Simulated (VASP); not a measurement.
# BP (F-43m) in VASP: single point with PBE0

Aim: the single point of BP with PBE0.

Program: VASP 6.6.1. These are calculated values, not measurements. Logs are shortened: lines on timing, memory, paths and dates and some standing lists are left out, and cuts for length are marked.

### Step 1. The crystal as given

Symmetry: F-43m, No. 216, cubic system. The conventional cell has a = 4.279 Å, b = 4.279 Å, c = 4.279 Å, α = 90.00°, β = 90.00°, γ = 90.00°. Around B (site symmetry -43m) lie 4 P at 1.85 Å. P (site symmetry -43m) has 4 B at 1.85 Å as nearest neighbours.

The cell was built by a generator and needn't be a form met in nature.

### Step 2. Single point, PBE0

POSCAR

```
BP
1.0
    0.0000000000      2.1394742201      2.1394742201
    2.1394742201      0.0000000000      2.1394742201
    2.1394742201      2.1394742201      0.0000000000
B P
1 1
Direct
    0.0000000000      0.0000000000      0.0000000000
    0.2500000000      0.2500000000      0.2500000000
```

INCAR.step1

```
  PREC = Accurate
  ENCUT = 520
  EDIFF = 1E-5
  ISMEAR = 0
  SIGMA = 0.01
  LREAL = F
  LASPH = T
  NELM = 60
  ALGO = Normal
  ISIF = 2
  LWAVE = T
  LCHARG = F
  NBANDS = 11
  GGA = PE
```

INCAR.step2

```
  PREC = Accurate
  ENCUT = 520
  EDIFF = 1E-6
  ISMEAR = 0
  SIGMA = 0.01
  LREAL = F
  LASPH = T
  NELM = 60
  ALGO = Normal
  ISIF = 2
  LWAVE = F
  LCHARG = F
  GGA = PE
  LHFCALC = T
  AEXX = 0.25
  PRECFOCK = Normal
  HFRCUT = -1
  NBANDS = 11
  ISTART = 1
```

KPOINTS

```
regular mesh
0
Gamma
  6 6 6
```

Potentials or basis: VASP PAW PBE potentials, release 64 (B, P).

Command:

```bash
cat potpaw_PBE.64/B/POTCAR potpaw_PBE.64/P/POTCAR > POTCAR
cp INCAR.step1 INCAR
mpirun -np 1 vasp_std > vasp.out
cp INCAR.step2 INCAR
mpirun -np 1 vasp_std > vasp.out
```

OUTCAR:

```text
PREC = Accurate
   ENCUT = 520
   EDIFF = 1E-6
   ISMEAR = 0
   LREAL = F
   LASPH = T
   NELM = 60
   ISIF = 2
   GGA = PE
   LHFCALC = T
   AEXX = 0.25
   PRECFOCK = Normal
   ISTART = 1

 ion  position               nearest neighbor table
   1  0.000  0.000  0.000-   2 1.85   2 1.85   2 1.85   2 1.85
   2  0.250  0.250  0.250-   1 1.85   1 1.85   1 1.85   1 1.85

  LATTYP: Found a face centered cubic cell.
 ALAT       =     4.2789484402

  Lattice vectors:

 A1 = (   0.0000000000,   2.1394742201,   2.1394742201)
 A2 = (   2.1394742201,   0.0000000000,   2.1394742201)
 A3 = (   2.1394742201,   2.1394742201,   0.0000000000)

Analysis of symmetry for initial positions (statically):
=====================================================================
 Subroutine PRICEL returns:
 Original cell was already a primitive cell.

 Routine SETGRP: Setting up the symmetry group for a
 face centered cubic supercell.

 Subroutine GETGRP returns: Found 24 space group operations
 (whereof 24 operations were pure point group operations)
 out of a pool of 48 trial point group operations.

The static configuration has the point symmetry T_d .

Analysis of symmetry for dynamics (positions and initial velocities):
=====================================================================
 Subroutine PRICEL returns:
 Original cell was already a primitive cell.

 Routine SETGRP: Setting up the symmetry group for a
 face centered cubic supercell.

 Subroutine GETGRP returns: Found 24 space group operations
 (whereof 24 operations were pure point group operations)
 out of a pool of 48 trial point group operations.

The dynamic configuration has the point symmetry T_d .

 Subroutine INISYM returns: Found 24 space group operations
 (whereof 24 operations are pure point group operations),
 and found     1 'primitive' translations

----------------------------------------------------------------------------------------

                                     Primitive cell

  volume of cell :      19.5862

  direct lattice vectors                    reciprocal lattice vectors
     0.000000000  2.139474220  2.139474220    -0.233702278  0.233702278  0.233702278
     2.139474220  0.000000000  2.139474220     0.233702278 -0.233702278  0.233702278
     2.139474220  2.139474220  0.000000000     0.233702278  0.233702278 -0.233702278

  length of vectors
     3.025673458  3.025673458  3.025673458     0.404784220  0.404784220  0.404784220
[... 88 lines left out ...]
   EFERMI_NEDOS =   21; number of points for ismear=-14 and -15
   IALGO  =     38    algorithm
   IMIX   =      1    mixing-type and parameters
     AMIX     =   0.40;   BMIX     =  1.00
     AMIX_MAG =   1.60;   BMIX_MAG =  1.00
  volume/ion in A,a.u.               =       9.79        66.09
  Fermi-wavevector in a.u.,A,eV,Ry     =   1.214659  2.295373 20.073994  1.475397
  Thomas-Fermi vector in A             =   2.350072
   LORBIT       =      0    0 simple, 1 ext, 2 COOP (PROOUT), +10 PAW based schemes
   GGA     = PE    functional components
   LHFCALC =     T    Hartree Fock is set to
   PRECFOCK=normal    Normal, Fast or Accurate (Low or Medium for compatibility)
   ENCUT4O =  -1.0   cutoff for four orbital integrals eV
   NKREDX  =     1    reduce k-point grid by
   NKREDY  =     1    reduce k-point grid by
   NKREDZ  =     1    reduce k-point grid by
   AEXX    =    0.2500 exact exchange contribution
   HFSCREEN=    0.0000 screening length (either q_TF or 0.3 A-1)
   HFSCREENC=   0.0000 screening length for correlation (either q_TF or 0.3 A-1)
   ENCUTFOCK=  -1.0 apply spherical cutoff to Coloumb kernel
   IVDW    =     0    specifies the selected vdW correction
   LEPSILON=     F    determine dielectric tensor
   LRPA    =     F    only Hartree local field effects (RPA)
 non-spin polarized calculation
 Gauss-broadening in eV      SIGMA  =   0.01
  energy-cutoff  :      520.00
  volume of cell :       19.59
 maximum number of plane-waves:       544
 NGX is ok and might be reduce to    24
  NGX = 18; NGY = 18; NGZ = 18

 number of electron       8.0000001 magnetization

 Free energy of the ion-electron system (eV)
  ---------------------------------------------------
  ext. energy  EPLUGINS =         0.00000000
  ---------------------------------------------------
  free energy    TOTEN  =       -15.38753644 eV

  energy without entropy =      -15.38753644  energy(sigma->0) =      -15.38753644

 E-fermi :   9.0179     XC(G=0):  -9.1948

 val. band max:        8.8635679004   @ k =   0.0000   0.0000   0.0000
 cond. band min:      11.2541759864   @ k =   0.5000   0.5000   0.0000
 fundamental gap:      2.3906080860
 Fermi energy:         9.0178845708

 k-point     1 :       0.0000    0.0000    0.0000
  band No.  band energies     occupation
      1     -10.0912      2.00000
      2       8.8636      2.00000
      3       8.8636      2.00000
      4       8.8636      2.00000
      5      14.2450      0.00000
      6      14.2450      0.00000
      7      14.2450      0.00000
      8      21.2115      0.00000
      9      23.6666      0.00000
     10      23.6666      0.00000
     11      23.6768      0.00000
[... 197 lines left out ...]
 k-point    16 :      -0.3333    0.5000    0.1667
  band No.  band energies     occupation
      1      -3.2972      2.00000
      2      -1.2942      2.00000
      3       1.9952      2.00000
      4       2.0941      2.00000
      5      14.2858      0.00000
      6      15.3268      0.00000
      7      21.3219      0.00000
      8      22.1965      0.00000
      9      25.6915      0.00000
     10      29.3569      0.00000
     11      30.4536      0.00000

------------------------ aborting loop because EDIFF is reached ----------------------------------------

  FORCE on cell =-STRESS in cart. coord.  units (eV):
  Direction    XX          YY          ZZ          XY          YZ          ZX
  --------------------------------------------------------------------------------------
  -------------------------------------------------------------------------------------
  Total        4.7278190      4.7278190      4.7278190      0.0000000      0.0000000      0.0000000
  in kB      386.7410363    386.7410363    386.7410363      0.0000000      0.0000000      0.0000000
  external PRESSURE =     386.7410363 kB  Pullay stress =       0.0000000 kB

 VOLUME and BASIS-vectors are now :
 -----------------------------------------------------------------------------
  energy-cutoff  :      520.00
  volume of cell :       19.59
      direct lattice vectors                 reciprocal lattice vectors
     0.000000000  2.139474220  2.139474220    -0.233702278  0.233702278  0.233702278
     2.139474220  0.000000000  2.139474220     0.233702278 -0.233702278  0.233702278
     2.139474220  2.139474220  0.000000000     0.233702278  0.233702278 -0.233702278

 POSITION                                       TOTAL-FORCE (eV/Angst)
 -----------------------------------------------------------------------------------
      0.00000      0.00000      0.00000         0.000000      0.000000      0.000000
      1.06974      1.06974      1.06974        -0.000000     -0.000000     -0.000000
 -----------------------------------------------------------------------------------
    total drift:                               -0.000000     -0.000000     -0.000000

  FREE ENERGIE OF THE ION-ELECTRON SYSTEM (eV)
  ---------------------------------------------------
  free  energy   TOTEN  =       -15.3875364413 eV

  energy  without entropy=      -15.3875364413  energy(sigma->0) =      -15.38753644
```

OSZICAR.step1:

```text
N       E                     dE             d eps       ncg     rms          rms(c)
DAV:   1     0.104009401314E+02    0.10401E+02   -0.41920E+03   352   0.682E+02
DAV:   2    -0.130604299767E+02   -0.23461E+02   -0.22782E+02   493   0.117E+02
DAV:   3    -0.136196873105E+02   -0.55926E+00   -0.55720E+00   430   0.156E+01
DAV:   4    -0.136217018365E+02   -0.20145E-02   -0.20144E-02   396   0.106E+00
DAV:   5    -0.136217090085E+02   -0.71720E-05   -0.71719E-05   438   0.649E-02    0.928E+00
DAV:   6    -0.126390158727E+02    0.98269E+00   -0.19041E+00   391   0.664E+00    0.496E+00
DAV:   7    -0.124797470163E+02    0.15927E+00   -0.45006E-01   439   0.341E+00    0.157E+00
DAV:   8    -0.124705068384E+02    0.92402E-02   -0.33198E-02   405   0.112E+00    0.241E-01
DAV:   9    -0.124708299019E+02   -0.32306E-03   -0.66595E-04   421   0.189E-01    0.170E-01
DAV:  10    -0.124710002865E+02   -0.17038E-03   -0.20100E-04   399   0.917E-02    0.322E-02
DAV:  11    -0.124710097125E+02   -0.94260E-05   -0.10039E-05   425   0.218E-02
   1 F= -.12471010E+02 E0= -.12471010E+02  d E =-.769265E-16
```

Wall time 6.6 min (1 thread of Intel Xeon Platinum 8259CL at 2.50GHz (Skylake/Cascade Lake), shared host); peak memory 0.14 GiB.

What came out:

| Property | Result |
| --- | --- |
| Free energy | -15.3875 eV |
| Pressure | 38.7 GPa |
| Band gap on the k mesh | 2.39 eV, indirect (least direct gap 5.38 eV) |

Levels at points of the mesh, in eV from the valence-band top:
```
           k point  band 1  band 2  band 3  band 4  band 5  band 6  band 7  band 8  band 9
(0.00, 0.00, 0.00)  -18.95    0.00    0.00    0.00    5.38    5.38    5.38   12.35   14.80
(0.50, 0.00, 0.00)  -14.51  -11.53   -2.19   -2.19    6.56    6.56    6.66   12.73   18.27
(0.50, 0.50, 0.00)  -12.51  -10.68   -5.28   -5.28    2.39    2.99   16.37   16.37   20.16
```

Caveat: the k mesh is coarse (spacing up to 0.42 Å⁻¹), so the values aren't converged, least of all with exact exchange; the pressure on the cell as given is tens of GPa; the PAW data sets were made with another functional, which shifts forces and pressure a little. A k mesh can miss the band edges.
